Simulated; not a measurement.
**CsBr: a single-point run**

The task is a single-point run on CsBr. The structure is shown as the input types it. The cell is built on a prototype (zincblende) and needn't be the phase found in nature.

Program: an electronic-structure code. Level of theory: density functional or hybrid calculation with the settings of its input, plane waves (as first typed). These are calculated values, not measurements.

6 further runs of the same task are left out: 1 for a known fault of the program, 5 that didn't finish.

### 1 Starting point

It takes space group F-43m (No. 216, cubic). Conventional cell: a = 8.184 Å, b = 8.184 Å, c = 8.184 Å, α = 90.00°, β = 90.00°, γ = 90.00°. Cs (site symmetry -43m) is surrounded by 4 Br at 3.54 Å. Br (site symmetry -43m) is surrounded by 4 Cs at 3.54 Å.

As a file:

```
CELL_PARAMETERS angstrom
0.00000 4.09177 4.09177
4.09177 0.00000 4.09177
4.09177 4.09177 0.00000
ATOMIC_POSITIONS crystal
Cs 0.00000 0.00000 0.00000
Br 0.25000 0.25000 0.25000
```

### 2 Input and run

input.yaml reads:

```yaml
crystal:
  lattice:
    - [0.0, 4.0917654463, 4.0917654463]
    - [4.0917654463, 0.0, 4.0917654463]
    - [4.0917654463, 4.0917654463, 0.0]
  atoms:
    - { symbol: Cs, position: [0.0, 0.0, 0.0] }
    - { symbol: Br, position: [0.25, 0.25, 0.25] }
kpoints:
  mp_grid: { grid: [1, 1, 1] }
hamiltonian:
  xc: r2scan
scf:
  occupations: { method: fixed }
  n_extra_bands: 4
output:
  forces: true
  stress: true
  eigenvalues: true
```

The run is started by

```bash
> dft run input.yaml --threads 4 --pin off --max-ram 3686MiB --backend cpu --events-out ev --progress --plain --runs-dir out
```

Q: Will this input give a usable result? If not, why, and what should change?

This run ends as converged. That alone doesn't make the input a sound one.

The suspect setting: kpoints.mp_grid.grid is [1, 1, 1]. The zone is sampled at a single point, which suits only large cells or molecules.

The test: set kpoints.mp_grid.grid to [4, 4, 4].

Of two timed runs behind this (inputs of 2 atoms), the shorter took 1.9 s of wall time and the longer 2.9 s, on 4 threads (processor not recorded). Of these: r2SCAN single point, 2.9 s. The program was a development build.
